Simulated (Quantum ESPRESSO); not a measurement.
# GaF (P4/mmm) in Quantum ESPRESSO: reference runs

How does GaF come out in PBE? The cell is run as given.

Program: Quantum ESPRESSO 7.5. These are calculated values, not measurements. Logs are shortened: lines on timing, memory, paths and dates and some standing lists are left out, and cuts for length are marked.

### Step 1. Starting point

It takes space group P4/mmm (No. 123, tetragonal). Conventional cell: a = 2.888 Å, b = 2.888 Å, c = 3.916 Å, α = 90.00°, β = 90.00°, γ = 90.00°. Ga (site symmetry 4/mmm) has 8 F at 2.83 Å and 4 Ga at 2.89 Å as nearest neighbours. F (site symmetry 4/mmm) has 8 Ga at 2.83 Å and 4 F at 2.89 Å as nearest neighbours.

The cell was built by a generator and needn't be a form met in nature.

### Step 2. Single point, PBE

Input file pw.in:

```
&CONTROL
  calculation = 'scf'
  prefix = 'pwscf'
  outdir = './tmp'
  pseudo_dir = './pseudo'
  tprnfor = .true.
  tstress = .true.
  disk_io = 'nowf'
/
&SYSTEM
  ibrav = 0
  nat = 2
  ntyp = 2
  ecutwfc = 70
  ecutrho = 560
  nbnd = 16
  occupations = 'smearing'
  smearing = 'fd'
  degauss = 0.00367493
/
&ELECTRONS
  conv_thr = 4d-10
  electron_maxstep = 120
  mixing_beta = 0.5
/
ATOMIC_SPECIES
Ga    69.7230 Ga.pbe-dn-kjpaw_psl.1.0.0.UPF
F     18.9984 f_pbe_v1.4.uspp.F.UPF
CELL_PARAMETERS angstrom
   2.8876551000    0.0000000000    0.0000000000
   0.0000000000    2.8876551000    0.0000000000
   0.0000000000    0.0000000000    3.9161309000
ATOMIC_POSITIONS crystal
Ga     0.0000000000    0.0000000000    0.0000000000
F      0.5000000000    0.5000000000    0.5000000000
K_POINTS automatic
9 9 7 0 0 0
```

Potentials or basis: SSSP 1.3 efficiency PBE.

Command:

```console
OMP_NUM_THREADS=1 pw.x -in pw.in > pw.out
```

pw.out:

```text
This program is part of the open-source Quantum ESPRESSO suite
     for quantum simulation of materials; please cite
         "P. Giannozzi et al., J. Phys.:Condens. Matter 21 395502 (2009);
         "P. Giannozzi et al., J. Phys.:Condens. Matter 29 465901 (2017);
         "P. Giannozzi et al., J. Chem. Phys. 152 154105 (2020);
     in publications or presentations arising from this work. More details at

     file Ga.pbe-dn-kjpaw_psl.1.0.0.UPF: wavefunction(s)  4S renormalized
     Message from routine setup:
     using ibrav=0 with symmetry is DISCOURAGED, use correct ibrav instead

     G-vector sticks info
     --------------------
     sticks:   dense  smooth     PW     G-vecs:    dense   smooth      PW
     Sum        1321     665    193                49351    17455    2845

     Using Slab Decomposition

     bravais-lattice index     =            0
     lattice parameter (alat)  =       5.4569  a.u.
     unit-cell volume          =     220.3659 (a.u.)^3
     number of atoms/cell      =            2
     number of atomic types    =            2
     number of electrons       =        20.00
     number of Kohn-Sham states=           16
     kinetic-energy cutoff     =      70.0000  Ry
     charge density cutoff     =     560.0000  Ry
     scf convergence threshold =      4.0E-10
     mixing beta               =       0.5000
     number of iterations used =            8  plain     mixing
     Exchange-correlation=  SLA  PW   PBX  PBC
                           (   1   4   3   4   0   0   0)

     celldm(1)=   5.456877  celldm(2)=   0.000000  celldm(3)=   0.000000
     celldm(4)=   0.000000  celldm(5)=   0.000000  celldm(6)=   0.000000

     crystal axes: (cart. coord. in units of alat)
               a(1) = (   1.000000   0.000000   0.000000 )
               a(2) = (   0.000000   1.000000   0.000000 )
               a(3) = (   0.000000   0.000000   1.356163 )

     reciprocal axes: (cart. coord. in units 2 pi/alat)
               b(1) = (  1.000000  0.000000  0.000000 )
               b(2) = (  0.000000  1.000000  0.000000 )
               b(3) = (  0.000000  0.000000  0.737375 )

     PseudoPot. # 1 for Ga read from file:
     Ga.pbe-dn-kjpaw_psl.1.0.0.UPF
     Pseudo is Projector augmented-wave + core cor, Zval = 13.0
     Generated using "atomic" code by A. Dal Corso  v.5.1
     Shape of augmentation charge: PSQ
     Using radial grid of 1205 points,  6 beta functions with:
                l(1) =   0
                l(2) =   0
                l(3) =   1
                l(4) =   1
                l(5) =   2
                l(6) =   2
     Q(r) pseudized with 0 coefficients

     PseudoPot. # 2 for F  read from file:
     f_pbe_v1.4.uspp.F.UPF
     Pseudo is Ultrasoft, Zval =  7.0
     Generated by new atomic code, or converted to UPF format
     Using radial grid of  799 points,  4 beta functions with:
                l(1) =   0
                l(2) =   0
                l(3) =   1
                l(4) =   1
     Q(r) pseudized with  8 coefficients,  rinner =    0.950   0.950   0.950

     atomic species   valence    mass     pseudopotential
     Ga               13.00    69.72300     Ga( 1.00)
     F                 7.00    18.99840     F ( 1.00)

     16 Sym. Ops., with inversion, found

   Cartesian axes

     site n.     atom                  positions (alat units)
         1        Ga     tau(   1) = (   0.0000000   0.0000000   0.0000000  )
         2        F      tau(   2) = (   0.5000000   0.5000000   0.6780815  )

     number of k points=    60  Fermi-Dirac smearing, width (Ry)=  0.0037
                       cart. coord. in units 2pi/alat
        k(    1) = (   0.0000000   0.0000000   0.0000000), wk =   0.0035273
        k(    2) = (   0.0000000   0.0000000   0.1053392), wk =   0.0070547
        k(    3) = (   0.0000000   0.0000000   0.2106784), wk =   0.0070547
        k(    4) = (   0.0000000   0.0000000   0.3160176), wk =   0.0070547
        k(    5) = (   0.0000000   0.1111111   0.0000000), wk =   0.0141093
        k(    6) = (   0.0000000   0.1111111   0.1053392), wk =   0.0282187
[... 52 lines left out ...]
        k(   59) = (   0.4444444   0.4444444   0.2106784), wk =   0.0282187
        k(   60) = (   0.4444444   0.4444444   0.3160176), wk =   0.0282187

     Dense  grid:    49351 G-vectors     FFT dimensions: (  45,  45,  60)

     Smooth grid:    17455 G-vectors     FFT dimensions: (  30,  30,  40)

     Initial potential from superposition of free atoms

     starting charge      19.9970, renormalised to      20.0000
     Starting wfcs are   13 randomized atomic wfcs +    3 random wfcs

     Self-consistent Calculation

     iteration #  1     ecut=    70.00 Ry     beta= 0.50
     Davidson diagonalization with overlap
     ethr =  1.00E-02,  avg # of iterations =  6.9

     total energy              =    -326.44155918 Ry
     estimated scf accuracy    <       0.31456978 Ry

     iteration #  2     ecut=    70.00 Ry     beta= 0.50
     Davidson diagonalization with overlap
     ethr =  1.57E-03,  avg # of iterations =  2.0

     total energy              =    -326.50614298 Ry
     estimated scf accuracy    <       0.26003261 Ry

     iteration #  3     ecut=    70.00 Ry     beta= 0.50
     Davidson diagonalization with overlap
     ethr =  1.30E-03,  avg # of iterations =  2.0

     total energy              =    -326.55752242 Ry
     estimated scf accuracy    <       0.00956290 Ry

     iteration #  4     ecut=    70.00 Ry     beta= 0.50
     Davidson diagonalization with overlap
     c_bands:  1 eigenvalues not converged
     ethr =  4.78E-05,  avg # of iterations =  8.9

     total energy              =    -326.56256488 Ry
     estimated scf accuracy    <       0.00920923 Ry

     iteration #  5     ecut=    70.00 Ry     beta= 0.50
     Davidson diagonalization with overlap
     ethr =  4.60E-05,  avg # of iterations =  1.8

     total energy              =    -326.56448352 Ry
     estimated scf accuracy    <       0.00029658 Ry

     iteration #  6     ecut=    70.00 Ry     beta= 0.50
     Davidson diagonalization with overlap
     c_bands:  2 eigenvalues not converged
     ethr =  1.48E-06,  avg # of iterations =  7.1

     total energy              =    -326.56468444 Ry
     estimated scf accuracy    <       0.00006842 Ry

     iteration #  7     ecut=    70.00 Ry     beta= 0.50
     Davidson diagonalization with overlap
     ethr =  3.42E-07,  avg # of iterations =  2.7

     total energy              =    -326.56468122 Ry
     estimated scf accuracy    <       0.00002453 Ry

     iteration #  8     ecut=    70.00 Ry     beta= 0.50
     Davidson diagonalization with overlap
     ethr =  1.23E-07,  avg # of iterations =  3.4

     total energy              =    -326.56469008 Ry
     estimated scf accuracy    <       0.00000625 Ry

     iteration #  9     ecut=    70.00 Ry     beta= 0.50
     Davidson diagonalization with overlap
     ethr =  3.12E-08,  avg # of iterations =  3.5

     total energy              =    -326.56469187 Ry
     estimated scf accuracy    <       0.00000023 Ry

     iteration # 10     ecut=    70.00 Ry     beta= 0.50
     Davidson diagonalization with overlap
     ethr =  1.13E-09,  avg # of iterations =  5.7

     total energy              =    -326.56469223 Ry
     estimated scf accuracy    <       0.00000013 Ry

     iteration # 11     ecut=    70.00 Ry     beta= 0.50
     Davidson diagonalization with overlap
     ethr =  6.30E-10,  avg # of iterations =  1.8

     total energy              =    -326.56469225 Ry
     estimated scf accuracy    <          2.6E-09 Ry

     iteration # 12     ecut=    70.00 Ry     beta= 0.50
     Davidson diagonalization with overlap
     ethr =  1.28E-11,  avg # of iterations =  6.1

     total energy              =    -326.56469226 Ry
     estimated scf accuracy    <          7.0E-10 Ry

     iteration # 13     ecut=    70.00 Ry     beta= 0.50
     Davidson diagonalization with overlap
     ethr =  3.52E-12,  avg # of iterations =  3.5

     End of self-consistent calculation

          k = 0.0000 0.0000 0.0000 (  2187 PWs)   bands (ev):

   -16.2891  -9.4213  -9.2809  -9.1162  -9.1162  -9.0970  -1.4990   1.4488
     3.0798   3.0798  10.6371  14.2025  15.2390  15.2390  17.3137  22.0984

          k = 0.0000 0.0000 0.1053 (  2183 PWs)   bands (ev):

   -16.2807  -9.4211  -9.2785  -9.1172  -9.1172  -9.0970  -1.7609   1.8875
     3.0931   3.0931   9.7094  15.1823  15.1823  15.3236  17.4525  22.3809

          k = 0.0000 0.0000 0.2107 (  2172 PWs)   bands (ev):

   -16.2616  -9.4206  -9.2731  -9.1195  -9.1195  -9.0969  -2.2119   2.8507
     3.1233   3.1233   8.1696  15.0555  15.0555  17.4591  17.8281  22.9468

          k = 0.0000 0.0000 0.3160 (  2180 PWs)   bands (ev):

   -16.2462  -9.4202  -9.2689  -9.1213  -9.1213  -9.0969  -2.4999   3.1477
     3.1477   3.8092   6.9164  14.9548  14.9548  18.2415  19.7682  22.0119

          k = 0.0000 0.1111 0.0000 (  2179 PWs)   bands (ev):

   -16.2620  -9.4016  -9.2673  -9.1297  -9.1151  -9.1073  -1.3747   1.5311
     2.9633   3.1045  10.6558  12.8126  14.7328  15.4075  18.8664  23.2533

          k = 0.0000 0.1111 0.1053 (  2173 PWs)   bands (ev):

   -16.2542  -9.4013  -9.2647  -9.1301  -9.1160  -9.1072  -1.6114   1.8784
     3.0234   3.1165   9.8121  12.8457  15.3603  15.7590  19.0408  22.9819

          k = 0.0000 0.1111 0.2107 (  2183 PWs)   bands (ev):

   -16.2365  -9.4008  -9.2591  -9.1309  -9.1182  -9.1071  -2.0302   2.5015
     3.1437   3.2893   8.3922  12.8730  15.2545  17.7300  19.5832  22.0310

          k = 0.0000 0.1111 0.3160 (  2192 PWs)   bands (ev):

   -16.2222  -9.4004  -9.2547  -9.1315  -9.1200  -9.1070  -2.3025   2.7774
     3.1657   3.8336   7.3055  12.8851  15.1697  19.2205  20.8452  21.3269

          k = 0.0000 0.2222 0.0000 (  2185 PWs)   bands (ev):

   -16.1923  -9.3650  -9.2206  -9.1638  -9.1332  -9.1123  -1.0407   1.7465
     2.7622   3.1675   9.9630  10.6978  15.4439  15.8799  20.2765  21.6871

          k = 0.0000 0.2222 0.1053 (  2188 PWs)   bands (ev):

   -16.1861  -9.3647  -9.2178  -9.1625  -9.1331  -9.1132  -1.1923   1.7857
     2.9910   3.1762   9.7371  10.2968  15.8620  16.3836  20.5154  20.9072

          k = 0.0000 0.2222 0.2107 (  2184 PWs)   bands (ev):

   -16.1720  -9.3639  -9.2116  -9.1595  -9.1328  -9.1150  -1.4960   1.9271
     3.1958   3.4276   8.8584  10.1322  15.8204  18.2759  19.7855  21.3383

          k = 0.0000 0.2222 0.3160 (  2170 PWs)   bands (ev):

   -16.1606  -9.3632  -9.2066  -9.1570  -9.1325  -9.1166  -1.7122   2.0781
     3.2117   3.7258   8.2209  10.0989  15.7855  19.0860  19.9716  22.5246

          k = 0.0000 0.3333 0.0000 (  2178 PWs)   bands (ev):

   -16.1114  -9.3409  -9.2019  -9.1625  -9.1523  -9.1092  -0.6491   2.0056
     2.8549   3.2398   7.3553  10.7331  16.5337  16.5570  19.9923  21.3733

          k = 0.0000 0.3333 0.1053 (  2178 PWs)   bands (ev):

   -16.1070  -9.3403  -9.1988  -9.1622  -9.1491  -9.1099  -0.6457   1.6799
     3.1962   3.2447   7.3262  10.4552  16.5635  17.2850  19.1702  21.6722
[... 183 lines left out ...]
   -15.9504  -9.2551  -9.1905  -9.1870  -9.1351  -9.1235   0.6931   1.9773
     2.0777   3.8427   8.2471   9.5903  10.7918  16.8020  19.0563  19.1161

          k = 0.3333 0.3333 0.3160 (  2188 PWs)   bands (ev):

   -15.9436  -9.2589  -9.1945  -9.1864  -9.1289  -9.1233   0.7983   1.8714
     2.1917   3.7086   7.9836   9.9860  10.2962  17.0033  18.3336  18.9138

          k = 0.3333 0.4444 0.0000 (  2178 PWs)   bands (ev):

   -15.9175  -9.2702  -9.2090  -9.1821  -9.1395  -9.0670   0.8286   1.8122
     2.3961   4.4538   7.0478   9.5828  12.4757  14.8696  18.7933  19.3702

          k = 0.3333 0.4444 0.1053 (  2172 PWs)   bands (ev):

   -15.9140  -9.2737  -9.2094  -9.1841  -9.1366  -9.0662   0.9387   1.8417
     2.3146   4.3668   7.0677   9.5144  12.0825  14.9919  18.5360  19.7078

          k = 0.3333 0.4444 0.2107 (  2181 PWs)   bands (ev):

   -15.9061  -9.2809  -9.2109  -9.1887  -9.1302  -9.0643   1.2299   1.8557
     2.2018   4.1018   7.0593   9.4983  11.2946  15.2886  18.0223  19.5046

          k = 0.3333 0.4444 0.3160 (  2180 PWs)   bands (ev):

   -15.8997  -9.2861  -9.2128  -9.1922  -9.1254  -9.0626   1.5554   1.7602
     2.2128   3.7936   7.0064   9.7440  10.5505  15.6420  17.5829  19.3165

          k = 0.4444 0.4444 0.0000 (  2192 PWs)   bands (ev):

   -15.8754  -9.2954  -9.2043  -9.2033  -9.1145  -9.0256   1.3461   1.5339
     2.4608   4.7981   7.8994   7.9060  13.2683  13.3258  18.6326  18.9879

          k = 0.4444 0.4444 0.1053 (  2182 PWs)   bands (ev):

   -15.8717  -9.2996  -9.2064  -9.2059  -9.1110  -9.0256   1.4299   1.6054
     2.3903   4.8345   7.7178   7.8411  12.6120  13.4914  18.6090  18.7551

          k = 0.4444 0.4444 0.2107 (  2176 PWs)   bands (ev):

   -15.8635  -9.3087  -9.2118  -9.2112  -9.1030  -9.0255   1.6408   1.7781
     2.2335   4.8863   7.3103   7.7465  11.3667  14.0098  18.5317  18.5686

          k = 0.4444 0.4444 0.3160 (  2177 PWs)   bands (ev):

   -15.8569  -9.3160  -9.2165  -9.2152  -9.0967  -9.0254   1.8573   1.9310
     2.0896   4.8787   6.9802   7.7782  10.4573  14.5192  18.3712  18.5453

     the Fermi energy is     5.0841 ev

!    total energy              =    -326.56469226 Ry
     estimated scf accuracy    <          1.1E-10 Ry
     smearing contrib. (-TS)   =      -0.00004032 Ry
     internal energy E=F+TS    =    -326.56465194 Ry

     The total energy is F=E-TS. E is the sum of the following terms:
     one-electron contribution =    -118.98480382 Ry
     hartree contribution      =      76.80254115 Ry
     xc contribution           =     -47.32261838 Ry
     ewald contribution        =    -125.99801938 Ry
     one-center paw contrib.   =    -111.06175151 Ry

     convergence has been achieved in  13 iterations

     Forces acting on atoms (cartesian axes, Ry/au):

     atom    1 type  1   force =     0.00000000    0.00000000    0.00000000
     atom    2 type  2   force =     0.00000000    0.00000000    0.00000000

     Total force =     0.000000     Total SCF correction =     0.000000

     Computing stress (Cartesian axis) and pressure

          total   stress  (Ry/bohr**3)                   (kbar)     P=      -38.60
   0.00008489   0.00000000   0.00000000           12.49        0.00        0.00
   0.00000000   0.00008489   0.00000000            0.00       12.49        0.00
   0.00000000   0.00000000  -0.00095690            0.00        0.00     -140.76

=------------------------------------------------------------------------------=
   JOB DONE.
=------------------------------------------------------------------------------=
```

Run time: 33 s. Hardware: 1 thread of Intel Xeon Platinum 8488C (Sapphire Rapids), shared host; peak memory 0.26 GiB.

Results:

| Item | Value |
| --- | --- |
| Free energy | -4443.1390 eV |
| Pressure | -3.9 GPa |
| Band gap on the k mesh | 0.32 eV, indirect (least direct gap 1.57 eV) |

Caveat: an odd mesh through Γ misses points on the zone boundary, where band edges often lie.
